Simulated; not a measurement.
# C chain started as a dimerised line: period, moment and channels by functional, part 2 of 4

Wanted: the relaxed geometry and the open channels of the C chain started as a dimerised line, by several methods.

DFT PBE, plane waves, PAW; relaxation of a chain's period (the session's first sound run).

So far. Step 2 (Relaxation of atoms and period, level PBE, cutoff 420 …): The cell's length comes to 2.568 Å with no moment.

## Step 3: Bands of the perfect wire, level PBE, functional PBE

This step: DFT PBE, plane waves, PAW; channels and complex bands of a perfect chain.

At the relaxed period the Bloch states of the perfect chain are found at each energy: those that move forward count the open channels, and those that decay describe how a disturbance dies away inside the wire itself. An energy step of 0.035 eV is under the 0.039 eV that the program asks for its thermal average at 300 K.

The input, input.yaml:

```yaml
crystal:
  lattice:
    - [7.5, 0.0, 0.0]
    - [0.0, 7.5, 0.0]
    - [0.0, 0.0, 2.5675029474]
  atoms:
    - { symbol: C, position: [0.5, 0.5, 0.979823127] }
    - { symbol: C, position: [0.5, 0.5, 0.470176873] }
kpoints:
  mp_grid: { grid: [1, 1, 32] }
  band_path: { path: ["Γ", Z], npoints: 60 }
scf:
  occupations: { method: fermi_dirac, width: 0.05 }
hamiltonian:
  xc: pbe
output:
  transmission:
    e_range: [-2, 2]
    de: 0.035
    kmesh: [1, 1]
    reduced_basis: true
    leads: [[0, 0]]
  dos: { projected: true, e_range: [-6, 4] }
  write_potential: true
  write_density: true
  volumetric_format: npy
  elf: true
```

On the command line:

```
$ dft run input.yaml --threads 4 --pin off --max-ram 8192MiB --backend cpu --events-out ev --progress --plain --runs-dir out
```

Numbers of over 12 decimals in the logs are rounded to 6 here.

The log of the run:

```text
[...]
Crystal: 2 atoms, lattice volume = 144.422 Å³
Basis set: ecut = 420 eV, 2849 PW (Γ)
Bands: 8, of which v1, the nominal top of the filled ones, is band 4 counted from 1 (3 counted from 0)
Symmetry: 16 space group operations
[...]
k-points: 17 of 32
[...]
SCF iter   1: F=—  HF=-499.921866 eV  |F-HF|=—  |Δ(HF+E_count)|=         —  Δρ=3.91e-3  dr2=1.47e-2  ethr=1.77e-3  ⟨swp⟩=4.9  Hψ=969  notcnv=0
[...]
SCF iter   6: F=-499.920910 eV  HF=-499.920910 eV  |F-HF|=1.61e-10  |Δ(HF+E_count)|=   6.98e-9  Δρ=6.10e-7  dr2=3.57e-10  ethr=7.63e-11  ⟨swp⟩=2.1  Hψ=637  notcnv=0
SCF 1 converged in 6 iterations: F = -499.920910 eV  dr2 = 3.57e-10
[...]
NSCF: frozen V_eff on 61 k-points
transmission: 4 of 24 steps passed
transmission: 8 of 24 steps passed
[...]
transmission: 24 of 24 steps passed
WARN: The output density's exchange-correlation potential varies sharply where the density is thin. Do not read a vacuum level from v_tot or v_xc, or from such a field of the output density. On a cell that repeats whose density bears no net charge and no dipole along the vacuum's axis use v_es (v_loc + v_h of the components); under efield.dipole_correction with no amplitude use v_es + v_field, which holds any externa [...]
Second SCF, for the conductance: iteration 1, dr2 4.778e-5 eV
Second SCF, for the conductance: iteration 2, dr2 2.054e-6 eV
Second SCF, for the conductance: iteration 3, dr2 1.394e-7 eV
Second SCF, for the conductance: iteration 4, dr2 8.666e-10 eV
transmission: 4 of 24 steps passed
transmission: 8 of 24 steps passed
[...]
transmission: 24 of 24 steps passed
SCF converged after 6 iterations
Free energy (F): -499.920910 eV
[...]
Internal energy: -499.920107 eV  (E = F + TS)
E sigma→0 (E₀):  -499.920509 eV
Entropy (-TS):   -0.000804 eV (-0.402 meV/atom)
Fermi energy:    -3.796683 eV
[...]
--- Band table (eV; the first three rows and the last of 17) ---
[...]
--- Transmission ---
  basis      : 497 plane waves across, 4 finite elements along
  points     : 1, standing for a mesh of 1 x 1
  filling    : by a second SCF (4 iterations) under fermi_dirac of width 0.025852 eV on a mesh of 1 x 1 x 155, whose Fermi level is -3.796881 eV
  energies   : 115 from -2.000000 to 1.990000 eV about the Fermi level, 0.035000 eV apart; the leads are filled to 0.000000 eV, and channels, transmission and decay are at -0.005000 eV
  crystal 0  : C2, at the sites [0, 0], period 2.5675 Å: whole cells are its period
    offset         : up to 0.0000 Å between an atom of the period and one for which it stands
    filled         : 0.9 meV over the level at which it is neutral
    channels       : 0.000000e0 a spin
    conductance    : 9.7218e10 S/m² at 300 K; may be off by some 0.4 % by where its bands' edges are placed, 0.1 % from the distance to neutral
    slowest decay  : 0.0263 /Å at (0.0000, 0.0000)
```

It took 16 s on 4 threads of Arm Neoverse V2, shared host; peak memory 0.44 GiB; 54 s of CPU time.

In the SCF lines HF is the Harris–Foulkes energy and dr2 the Hartree energy of the density residual, in eV; the loop may stop once dr2 is under the threshold and the program's other checks hold. Hψ counts applications of the Hamiltonian.

Numbers from this step:

```
energy at zero smearing                                         : -499.9205 eV
channels at the energy nearest the Fermi level, one spin        : 0
conductance of the lead as this run defines it                  : 7.06e-4 G₀
slowest decay in the lead at the energy nearest the Fermi level : 0.0263 Å⁻¹
band gap                                                        : 0.4425 eV
```

Open channels of the lead, one spin against energy, zero at the Fermi level:

```
energy (eV)  open channels of the lead, one spin
     -2.000                                    2
     -1.895                                    2
     -1.790                                    2
     -1.685                                    2
     -1.615                                    2
     -1.510                                    2
     -1.405                                    2
     -1.300                                    2
     -1.195                                    2
     -1.090                                    2
     -0.985                                    2
     -0.915                                    2
     -0.810                                    2
     -0.705                                    2
     -0.600                                    2
     -0.495                                    2
     -0.390                                    2
     -0.285                                    2
     -0.215                                    0
     -0.110                                    0
     -0.005                                    0
      0.100                                    0
      0.205                                    0
      0.310                                    2
      0.415                                    2
      0.485                                    2
      0.590                                    2
      0.695                                    2
      0.800                                    2
      0.905                                    2
      1.010                                    2
      1.115                                    2
      1.185                                    2
      1.290                                    2
      1.395                                    2
      1.500                                    2
      1.605                                    2
      1.710                                    2
      1.815                                    2
      1.885                                    2
```

The slowest values at each energy, most degenerate partners merged, listed up to 1.5 1/Å. The Im kz of the slowest decaying states by energy, zero at the Fermi level:

```
energy (eV)  decay 1 (Å⁻¹)  decay 2 (Å⁻¹)  decay 3 (Å⁻¹)  decay 4 (Å⁻¹)
     -2.000          0.862           1.28           1.48              -
     -1.790          0.864           1.26           1.46              -
     -1.615          0.865           1.24           1.44           1.49
     -1.405          0.866           1.22           1.42           1.47
     -1.195          0.867           1.19           1.40           1.45
     -0.985          0.867           1.17           1.38           1.43
     -0.810          0.867           1.15           1.37           1.42
     -0.600          0.866           1.12           1.35           1.40
     -0.390          0.865           1.10           1.32           1.38
     -0.215         0.0077          0.863           1.08           1.31
     -0.005         0.0263          0.861           1.05           1.29
      0.205         0.0101          0.859           1.02           1.26
      0.415          0.856          0.994           1.24           1.30
      0.590          0.853          0.970           1.22           1.28
      0.800          0.849          0.940           1.20           1.26
      1.010          0.845          0.910           1.18           1.23
      1.185          0.841          0.883           1.16           1.22
      1.395          0.838          0.849           1.13           1.19
      1.605          0.819          0.828           1.11           1.17
      1.815          0.782          0.823           1.08           1.15
```

The electronic bands at the labelled points (eV, zero at the Fermi level):

```
  point  band 3  band 4  band 5  band 6  band 7  band 8
      Γ   -5.31   -5.31    4.05    6.29    6.78    6.78
halfway   -3.97   -3.97    5.41    6.17    6.17    7.72
      Z   -0.22   -0.22    0.22    0.22    9.23    9.35
```

The electronic bands as a text plot (rows in eV, shown from -5.3 to 6.2 only):

```
    6.0 |                            +  ++++
    5.5 |                           +++++
    5.0 |                    +++++++     ++
    4.5 |            ++++++++              ++
    4.1 |++++++++++++                        ++
    3.6 |                                      ++
    3.1 |                                        ++
    2.6 |                                          ++
    2.1 |                                            ++
    1.7 |                                              +++
    1.2 |                                                 ++
    0.7 |                                                   +++
    0.2 |                                                      ++
   -0.3 |                                                      **
   -0.7 |                                                   ***
   -1.2 |                                                ***
   -1.7 |                                            ****
   -2.2 |                                          **
   -2.7 |                                      ****
   -3.2 |                                 *****
   -3.6 |                             ****
   -4.1 |                        *****
   -4.6 |                ********
   -5.1 |****************
         Γ                                                      Z
```

Electrostatic potential energy in the ca plane at fractional y = 0.500, with atoms of C within 0.2 Å of it. With pseudopotentials it is smooth inside the atoms' cores, unlike the true potential.

Values in eV, 24 rows by 13 columns, each cell a mean:
```
  1   1   1   1   1   1   1   1   1   1   1   1   1
  1   1   1   1   1   1   1   1   1   1   1   1   1
  1   1   1   1   1   1   1   1   1   1   1   1   1
  1   1   1   1   1   1   1   1   1   1   1   1   1
  1   1   1   1   1   1   1   1   1   1   1   1   1
  1   1   1   1   1   1   1   1   1   1   1   1   1
  1   1   1   1   1   1   1   1   1   1   1   1   1
  0   0   0   0   0   0   0   0   0   0   0   0   0
 -4  -3  -2  -2  -2  -3  -4  -3  -3  -2  -2  -3  -3
-19 -15  -9  -7 -10 -15 -19 -17 -11  -8  -8 -12 -18
-58 -50 -32 -22 -34 -52 -58 -55 -39 -22 -24 -42 -56
-71 -70 -50 -37 -53 -71 -71 -71 -59 -36 -39 -63 -71
-66 -61 -40 -28 -43 -63 -66 -64 -48 -28 -30 -51 -65
-34 -27 -16 -12 -18 -28 -34 -30 -20 -12 -13 -22 -32
 -6  -5  -4  -3  -4  -5  -6  -6  -4  -3  -4  -5  -6
 -1   0   0   0   0  -1  -1  -1  -1   0   0  -1  -1
  1   1   1   1   1   1   1   1   1   1   1   1   1
  1   1   1   1   1   1   1   1   1   1   1   1   1
  1   1   1   1   1   1   1   1   1   1   1   1   1
  1   1   1   1   1   1   1   1   1   1   1   1   1
  1   1   1   1   1   1   1   1   1   1   1   1   1
  1   1   1   1   1   1   1   1   1   1   1   1   1
  1   1   1   1   1   1   1   1   1   1   1   1   1
  1   1   1   1   1   1   1   1   1   1   1   1   1
```
Columns run along c (2.6 Å; values clipped at the 3rd and 97th percentile), rows up along a (7.5 Å). Atoms in or near the plane, at fractional coordinates: C at (0.98, 0.50), C at (0.47, 0.50).

Valence density in the ca plane at fractional y = 0.500, with atoms of C within 0.2 Å of it. It is the smooth field of the valence electrons, not physical close to the nuclei.

Ten even steps from '_' (0.0 e/Å³) to '@' (2.4 e/Å³), each cell a mean:
```
__________________________
__________________________
__________________________
__________________________
__________________________
__________________________
__________________________
__________________________
................________..
------::------::::::::::::
**************************
##%%@@@@@@%%####@@@@@@%%##
**##%%%%%%##**##########**
==================----====
..........................
__________________________
__________________________
__________________________
__________________________
__________________________
__________________________
__________________________
__________________________
__________________________
```
Columns run along c (2.6 Å), rows up along a (7.5 Å). Atoms in or near the plane, at fractional coordinates: C at (0.98, 0.50), C at (0.47, 0.50).

ELF in the ca plane at fractional y = 0.500, with atoms of C within 0.2 Å of it. It is the smooth field of the valence electrons, not physical close to the nuclei.

Ten even steps from '_' (0.00) to '@' (0.89), each cell a mean:
```
__________________________
__________________________
__________________________
__________________________
__________________________
____......________________
::::::::::::::............
====++++++======--------==
**##########**************
##%%@@@@%%%%####%%%%%%%%##
--**@@@@@@++--==%%@@@@##==
__--@@@@%%::__..##@@@@**..
::++@@@@%%==::--%%@@@@##--
**##@@@@@@##****%%@@@@%%**
####%%%%%%################
++++******++++++========++
::----------::::::::::::::
..............____________
__________________________
__________________________
__________________________
__________________________
__________________________
__________________________
```
Columns run along c (2.6 Å), rows up along a (7.5 Å). Atoms in or near the plane, at fractional coordinates: C at (0.98, 0.50), C at (0.47, 0.50).

By hand: the program gives 9.7218 × 10^10 S/m² over the cell's cross-section of 56.25 Å² = 5.625 × 10^-19 m², so one cell conducts 5.469 × 10^-8 S. Divided by G0 = 2e²/h = 7.748 × 10^-5 S this is 7.1e-4 G0, a resistance of 18287 kΩ.

At the computed energy nearest the Fermi level there are 0 channels a spin, and the thermal average gives 7.1e-4 G₀; the gap is 0.44 eV.

## Step 4: Relaxation of atoms and period

This step: DFT RPBE, plane waves, PAW; relaxation of a chain's period.

The relaxation is repeated under another functional. RPBE strengthens the exchange enhancement and tends to longer, weaker bonds than PBE.

The input, input.yaml:

```yaml
crystal:
  lattice:
    - [7.5, 0.0, 0.0]
    - [0.0, 7.5, 0.0]
    - [0.0, 0.0, 2.888]
  atoms:
    - { symbol: C, position: [0.5, 0.5, 0.0], spin: 0.3 }
    - { symbol: C, position: [0.5, 0.5, 0.45], spin: 0.3 }
magnetization:
  spin_polarized: true
kpoints:
  mp_grid: { grid: [1, 1, 28] }
scf:
  occupations: { method: fermi_dirac, width: 0.05 }
hamiltonian:
  xc: rpbe
relax:
  cell: { fix: [a, b, alpha, beta, gamma] }
  max_steps: 60
```

The log of the run:

```text
[...]
Crystal: 2 atoms, lattice volume = 162.450 Å³
Basis set: ecut = 420 eV, 3185 PW (Γ), exchange–correlation on 108×108×40 points (8 copies of the dense FFT grid, shifted against one another)
Bands: 9, of which v1, the nominal top of the filled ones, is band 4 counted from 1 (3 counted from 0)
Symmetry: 16 space group operations
[...]
0.000000       0.015484       0.000000
        0.000000       0.000000      -0.035198
  P = ⅓ Tr σ = -0.0014 GPa (-0.014 kbar)
--- Relaxed structure (8 steps of the walk, 6 accepted, 1 SCFs on fresh bases) ---
[...]
cell:  # Å, volume = 144.9035 Å³
    - [7.5, 0.0, 0.0]
    - [0.0, 7.5, 0.0]
    - [0.0, 0.0, 2.576063]
  atoms:
    - { symbol: C, position: [0.5, 0.5, -0.020007] }
    - { symbol: C, position: [0.5, 0.5, 0.470007] }
[key lines of the parts left out:]
SCF converged after 5 iterations
Magnetization: 0.0000 μB (4.0000 up, 4.0000 down)
Free energy (F): -502.723780 eV
Fermi energy:    -3.726139 eV
```

Elapsed: 7.7 s, on 4 threads; peak memory 0.37 GiB; 28 s of CPU time.

The steps of the relaxation:

```
step  energy less that of the first step (eV)  largest force component (eV/Å)  pressure (GPa)  volume (Å³)
   1                                   0.0000                          0.5906           -5.93       162.45
   2                                  -0.7683                          2.2979           -3.71       154.53
   3                                  -1.2441                          0.0942           -1.08       146.81
   4                                  -1.1993                          0.0460            2.25       141.60
   5                                  -1.2648                          0.0563           -0.07       145.08
   6                                  -1.2628                          0.4013           -0.03       144.92
   7                                  -1.2650                          0.0112           -0.01       144.95
   8                                  -1.2650                          0.0043            0.02       144.90
  9*                                  -1.2627                          0.0039            0.00       144.90
```

Relaxation steps marked * repeat the geometry before them on a plane-wave basis chosen anew for their cell, so energy and pressure can jump there. Relaxation steps 4, 6 were tried and not accepted.

Forces are held to the 16 operations that the run works with; a distortion that breaks them can't arise in this run.

```
cell as run  before  after   change
      c (Å)   2.888  2.576  -10.8 %
```

The atoms that moved most (Å, along periodic axes as changes of fractional coordinates times the final cell, across vacuum about the mean position):

```
atom     dx     dy      dz  length
  C1  0.000  0.000  -0.052   0.052
  C2  0.000  0.000   0.052   0.052
```

The relaxed structure:

```
C
1.0
     7.50000    0.00000    0.00000
     0.00000    7.50000    0.00000
     0.00000    0.00000    2.57606
C
2
Direct
  0.50000 0.50000 0.97999
  0.50000 0.50000 0.47001
```

The cell's length comes to 2.576 Å, +0.3 % against the first run, with no moment.

## Step 5: Bands of the perfect wire, level RPBE, functional RPBE

This step: DFT RPBE, plane waves, PAW; channels and complex bands of a perfect chain.

The channels are counted again under RPBE, at the period that it gave.

The input, input.yaml:

```yaml
crystal:
  lattice:
    - [7.5, 0.0, 0.0]
    - [0.0, 7.5, 0.0]
    - [0.0, 0.0, 2.5760631078]
  atoms:
    - { symbol: C, position: [0.5, 0.5, 0.979993002] }
    - { symbol: C, position: [0.5, 0.5, 0.470006998] }
kpoints:
  mp_grid: { grid: [1, 1, 32] }
  band_path: { path: ["Γ", Z], npoints: 60 }
scf:
  occupations: { method: fermi_dirac, width: 0.05 }
hamiltonian:
  xc: rpbe
output:
  transmission:
    e_range: [-2, 2]
    de: 0.035
    kmesh: [1, 1]
    reduced_basis: true
    leads: [[0, 0]]
  dos: { projected: true, e_range: [-6, 4] }
```

The log of the run:

```text
[...]
Crystal: 2 atoms, lattice volume = 144.904 Å³
Basis set: ecut = 420 eV, 2849 PW (Γ)
Bands: 8, of which v1, the nominal top of the filled ones, is band 4 counted from 1 (3 counted from 0)
Symmetry: 16 space group operations
[...]
k-points: 17 of 32
[...]
--- Band table (eV; the first three rows and the last of 17) ---
[...]
--- Transmission ---
  basis      : 497 plane waves across, 4 finite elements along
  points     : 1, standing for a mesh of 1 x 1
[...]
crystal 0  : C2, at the sites [0, 0], period 2.5761 Å: whole cells are its period
[...]
filled         : 0.6 meV over the level at which it is neutral
    channels       : 0.000000e0 a spin
[...]
slowest decay  : 0.0275 /Å at (0.0000, 0.0000)
[key lines of the parts left out:]
SCF converged after 6 iterations
Free energy (F): -502.725074 eV
Fermi energy:    -3.726320 eV
```

Elapsed: 15 s, on 4 threads; peak memory 0.43 GiB.

Table of open channels of the lead, one spin by energy, zero at the Fermi level:

energy (eV), open channels of the lead, one spin and a bar:
```
   -2.000       2.00 ##############################
   -1.790       2.00 ##############################
   -1.615       2.00 ##############################
   -1.405       2.00 ##############################
   -1.195       2.00 ##############################
   -0.985       2.00 ##############################
   -0.810       2.00 ##############################
   -0.600       2.00 ##############################
   -0.390       2.00 ##############################
   -0.215       0.00 
   -0.005       0.00 
    0.205       0.00 
    0.415       2.00 ##############################
    0.590       2.00 ##############################
    0.800       2.00 ##############################
    1.010       2.00 ##############################
    1.185       2.00 ##############################
    1.395       2.00 ##############################
    1.605       2.00 ##############################
    1.815       2.00 ##############################
```

At the computed energy nearest the Fermi level there are 0 channels a spin, and the thermal average gives 4.9e-4 G₀; the gap is 0.46 eV.

For the conductance of the lead as this run defines it, step 3 gave 7.1e-4 G₀; this run, with RPBE, gives 4.9e-4 G₀ (-31 %).

(Part 2 of 4 ends here.)

[Logs are printed without paths, hosts, clocks, repeated set-up lines and the standing remarks that a program may print on its own settings, such as how far it seeks lower states.]

[Hosts, paths, dates, database ids (printed as entryN), source tags and the programs' standing remarks are cut or masked in the printed files.]
